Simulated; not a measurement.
Input

```yaml
crystal:
  lattice:
    - [4.4494349246, 0.0, 0.0]
    - [-2.2247174623, 3.8533236772, 0.0]
    - [0.0, 0.0, 2.7275036088]
  atoms:
    - { symbol: Mo, position: [0.0, 0.0, 0.0] }
    - { symbol: Mo, position: [0.3333333333, 0.6666666667, 0.5] }
    - { symbol: Mo, position: [0.6666666667, 0.3333333333, 0.5] }
hamiltonian:
  xc: pbe
  pseudopotentials:
    kind: paw
    paw:
      Mo: "pseudopotentials/Mo.paw"
basis:
  ecutwfc: 420
  fft_grid_basis: typed
kpoints:
  mp_grid: { grid: [8, 8, 11], shift: [0, 0, 0] }
magnetization:
  spin_polarized: false
scf:
  occupations: { method: fermi_dirac, width: 0.1 }
relax:
  max_steps: 60
  f_tol: 0.01
  cell: {}
```

Terminal output

```
Engine: dft, x86_64-unknown-linux-gnu
Pseudopotentials: kind: paw
Pseudopotential: Mo, paw, valence charge 14, recommended cutoff 420 eV (normal) 
Functional definition: PBE
  parameter kappa = 0.804
  parameter beta = 0.06672455060314922
  exchange = pbe_x(kappa = kappa, mu = beta*pi^2/3)
  correlation = pbe_c(beta = beta)
Crystal: 3 atoms, lattice volume = 46.763 Å³
Basis set: ecut = 420 eV, 939 PW (Γ), exchange–correlation on 60×60×40 points (8 copies of the dense FFT grid, shifted against one another)
Bands: 26, of which v1, the nominal top of the filled ones, is band 21 counted from 1 (20 counted from 0)
Symmetry: 24 space group operations
Space group: P6/mmm (ITA 191), of the structure as read, at distance tolerance 3.6e-5 Å
k-points: 60 of 704
Non-local potential: Mo, projectors of the file, l = 0: 3, l = 1: 2, l = 2: 2, l = 3: 1
PAW form: soft (Blöchl's): semilocal exchange-correlation on the pseudo side does not see the compensation charge
PAW one-centre angular grid: Mo, 590 points (default); XC on 64 Gauss nodes
Initial density: superposition of atomic densities (neutral atoms: chi_scale 0, normalization atom), corrected by the library's trained network
Initial wavefunctions: pseudopotential atomic-orbital guess
Functional: x = pbe(κ = 0.804, μ = 0.2195149727645171), c = pbe(β = 0.06672455060314922)
SCF iter   1: F=—  HF=-14866.563074 eV  |F-HF|=—  |Δ(HF+E_count)|=         —  Δρ=1.01e-2  dr2=4.68e-2  ethr=1.77e-3  ⟨swp⟩=5.1  Hψ=6138  notcnv=0
SCF iter   2: F=—  HF=-14866.557465 eV  |F-HF|=—  |Δ(HF+E_count)|=   5.61e-3  Δρ=6.29e-3  dr2=2.39e-2  ethr=1.11e-4  ⟨swp⟩=1.1  Hψ=2045  notcnv=0
SCF iter   3: F=—  HF=-14866.553888 eV  |F-HF|=—  |Δ(HF+E_count)|=   3.58e-3  Δρ=7.52e-4  dr2=2.28e-4  ethr=5.69e-5  ⟨swp⟩=2.2  Hψ=1998  notcnv=0
SCF iter   4: F=—  HF=-14866.553845 eV  |F-HF|=—  |Δ(HF+E_count)|=   4.26e-5  Δρ=2.61e-4  dr2=3.65e-5  ethr=5.42e-7  ⟨swp⟩=2.6  Hψ=2864  notcnv=0
SCF iter   5: F=—  HF=-14866.553837 eV  |F-HF|=—  |Δ(HF+E_count)|=   7.55e-6  Δρ=6.02e-5  dr2=1.76e-6  ethr=8.69e-8  ⟨swp⟩=2.2  Hψ=2238  notcnv=0
SCF iter   6: F=-14866.553837 eV  HF=-14866.553837 eV  |F-HF|=4.00e-9  |Δ(HF+E_count)|=   2.27e-8  Δρ=1.15e-5  dr2=2.87e-8  ethr=2.38e-10  ⟨swp⟩=2.8  Hψ=6105  notcnv=0
SCF 1 converged in 6 iterations: F = -14866.553837 eV  dr2 = 2.87e-8
relax step   1: F+E_penalty+E_count = -14866.55383744 eV  Δ(F+E_penalty+E_count) = +0.000e0 eV  max|allowed force component| = 2.899e-16 eV/Å  Δτ_max = 0.0000 Å  P = +8.247 GPa  Ω = 46.763 Å³  (6 SCF iters, dr2 threshold 1.00e-7 eV, accepted)
Crystal: 3 atoms, lattice volume = 49.915 Å³
...
iter 1 solved again at ethr=2.79e-8 eV; its pass at ethr=3.10e-3 eV (dr2=1.17e-5 eV) is discarded
SCF iter   1: F=—  HF=-14866.917835 eV  |F-HF|=—  |Δ(HF+E_count)|=         —  Δρ=2.20e-4  dr2=2.47e-6  ethr=2.79e-8  ⟨swp⟩=3.2  Hψ=10381  notcnv=0
SCF iter   2: F=—  HF=-14866.917860 eV  |F-HF|=—  |Δ(HF+E_count)|=   2.54e-5  Δρ=1.05e-4  dr2=4.77e-7  ethr=5.88e-9  ⟨swp⟩=1.7  Hψ=2296  notcnv=0
SCF iter   3: F=—  HF=-14866.917864 eV  |F-HF|=—  |Δ(HF+E_count)|=   3.53e-6  Δρ=1.24e-5  dr2=1.03e-8  ethr=1.14e-9  ⟨swp⟩=2.6  Hψ=2609  notcnv=0
SCF iter   4: F=—  HF=-14866.917864 eV  |F-HF|=—  |Δ(HF+E_count)|=   5.10e-8  Δρ=1.99e-6  dr2=4.17e-10  ethr=2.46e-11  ⟨swp⟩=2.7  Hψ=2858  notcnv=0
SCF iter   5: F=—  HF=-14866.917864 eV  |F-HF|=—  |Δ(HF+E_count)|=  8.26e-10  Δρ=3.66e-7  dr2=5.31e-11  ethr=1.00e-12  ⟨swp⟩=2.0  Hψ=2545  notcnv=0
SCF iter   6: F=-14866.917864 eV  HF=-14866.917864 eV  |F-HF|=1.82e-12  |Δ(HF+E_count)|=  1.46e-11  Δρ=5.05e-8  dr2=3.36e-13  ethr=1.00e-12  ⟨swp⟩=5.0  Hψ=6459  notcnv=0
SCF 6 converged in 6 iterations: F = -14866.917864 eV  dr2 = 3.36e-13
relax step   6: F+E_penalty+E_count = -14866.91786391 eV  Δ(F+E_penalty+E_count) = -3.743e-4 eV  max|allowed force component| = 9.252e-17 eV/Å  Δτ_max = 0.0000 Å  P = +0.010 GPa  Ω = 48.378 Å³  stress off target by 1.32e-2 GPa  SCF on the basis re-selected at this cell (its energy is not comparable with the rows above)  (6 SCF iters)
basis re-selected at this cell: Δ(F+E_penalty+E_count) = -3.743e-4 eV, ΔP = +0.004 GPa vs the last step (what re-selecting the basis moved, of the pressure what is left beyond the Pulay correction that the steps carried, after the strain that the cell walked since its last selection, with what the two solves' SCF thresholds leave and, on support functions, any second-order correction that the steps lacked; it is no measure of the basis error at this ecutwfc). The dense FFT grid was sized anew with the basis: this SCF ran on 32×32×18 points, the steps before it on 30×30×20, so part of this shift can come from that change (see relax.cell in the input reference). This SCF's stress stands 1.32e-2 GPa from its target on what of the cell is left free (relax.cell.stress_tol is 5.00e-2 GPa) and its largest allowed force component is 9.25e-17 eV/Å (relax.f_tol is 1.00e-2 eV/Å): within both
SCF converged after 6 iterations
Free energy (F): -14866.917864 eV
Harris-Foulkes:  -14866.917864 eV  (|F-HF|=1.82e-12)
Internal energy: -14866.780174 eV  (E = F + TS)
E sigma→0 (E₀):  -14866.849019 eV
Entropy (-TS):   -0.137689 eV (-45.896 meV/atom)
Fermi energy:    20.156657 eV
--- Per-component energies (eV) ---
  E_band       = -191.976375
  E_kinetic    = 1323.045842
  E_local      = -2451.403447  (includes V_loc(G=0)·N_el)
  E_nonlocal   = 430.173731
  E_hartree    = 812.500743
  E_xc         = -549.799549
  E_vxc        = -686.148061  (∫ρ·V_xc dr)
  E_paw        = -9604.361416  (= ΣΔE_a)
  E_vpaw       = -432.646064  (= ΣTr[D̂ρ^β])
  E_aug_tail   = 0.000133  (compensation charges beyond the density's cutoff)
  E_ewald      = -4826.936211
  E_smearing   = -0.137689  (= −TS)
  E_closure    = 0.000000  (closes the sum)
  Σ components = -14866.917864   (vs F -14866.917864, Δ=0.00e0)
--- Forces (eV/Å), atoms counted from 1 ---
  atom   1  Mo     0.00000000     0.00000000     0.00000000
  atom   2  Mo     0.00000000    -0.00000000     0.00000000
  atom   3  Mo     0.00000000     0.00000000    -0.00000000
  max |Σ_I F_I| component: 4.63e-17 eV/Å
--- Stress (GPa, compression-positive) ---
        0.013186       0.000000       0.000000
        0.000000       0.013186       0.000000
        0.000000       0.000000       0.004186
  P = ⅓ Tr σ = 0.0102 GPa (0.102 kbar)
--- Relaxed structure (5 steps of the walk, 5 accepted, 1 SCFs on fresh bases) ---
  F+E_penalty+E_count = -14866.91786391 eV   max|allowed force component| = 9.252e-17 eV/Å   (the final SCF, on the basis selected at the relaxed cell)
  cell:  # Å, volume = 48.3777 Å³
    - [4.668586792328782, 5.7084914984815145e-33, 9.11430733999447e-19]
    - [-2.334293396164391, 4.043114761929231, -4.557153669997254e-19]
    - [5.587070399450228e-19, -1.3608409455628653e-33, 2.5629692000823674]
  atoms:
    - { symbol: Mo, position: [3.73922983313601e-34, 9.85736510338797e-35, -1.8546030753437107e-68] }
    - { symbol: Mo, position: [0.3333333333333333, 0.6666666666666666, 0.5000000000000001] }
    - { symbol: Mo, position: [0.6666666666666666, 0.3333333333333333, 0.5000000000000001] }
```

Cost: the PBE relaxation behind this (3 atoms in its input) took 28 s of wall time on one thread (processor not recorded). The program was a development build.
